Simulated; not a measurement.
Method: DFT PBE, scalar-relativistic, plane waves, PAW. Settings: cutoff 420 eV, Γ-centred meshes spaced at most about 0.3 Å⁻¹, and about 0.25 Å⁻¹ or finer for metals (2π included), Gaussian smearing. No spin polarisation.

Temperature and zero-point effects are left out.

Two relaxed structures of SrHgI3:

A.

```
CELL_PARAMETERS angstrom
9.83133 0.00000 0.00000
-4.91567 8.51418 0.00000
0.00000 0.00000 5.17002
ATOMIC_POSITIONS crystal
Sr 0.33333 0.66667 0.75000
Sr 0.66667 0.33333 0.25000
Hg 0.00000 0.00000 0.00000
Hg 0.00000 0.00000 0.50000
I 0.79983 0.59965 0.75000
I 0.40035 0.20017 0.75000
I 0.79983 0.20017 0.75000
I 0.20017 0.40035 0.25000
I 0.59965 0.79983 0.25000
I 0.20017 0.79983 0.25000
```

B.

```
CELL_PARAMETERS angstrom
9.43481 0.00000 0.00000
0.00000 9.43481 0.00000
0.00000 0.00000 5.56013
ATOMIC_POSITIONS crystal
Sr 0.00000 0.50000 0.50000
Sr 0.50000 0.00000 0.50000
Hg 0.50000 0.50000 0.00000
Hg 0.00000 0.00000 0.00000
I 0.85323 0.35323 0.00000
I 0.64677 0.85323 0.00000
I 0.50000 0.50000 0.50000
I 0.14677 0.64677 0.00000
I 0.35323 0.14677 0.00000
I 0.00000 0.00000 0.50000
```

Question: Which form is favoured at zero pressure, and by what margin per atom?

Answer: A is lower, by 8 meV/atom. A has space group P6_3/mmc (No. 194), 43.3 Å³/atom and no gap on its mesh; B has space group P4/mbm (No. 127), 49.5 Å³/atom and no gap. Counting I atoms around Hg and Sr (those within 1.25 times the shortest such distance or 1.15 times the sum of covalent radii; the shortest distance is added where it is long for a bond), A has Sr 6, Hg 6 from 3.6 Å and B has Sr 4, Hg 2. Both come from invented guesses.

For metals, differences of a few meV/atom aren't resolved. Weakly bound directions are ill-defined at this level, which has no dispersion term (P4/mbm), and this can change margins and order among such cells. These runs have no spin–orbit coupling, which can matter for Hg and I. Cells relaxed within their symmetry can be saddle points.
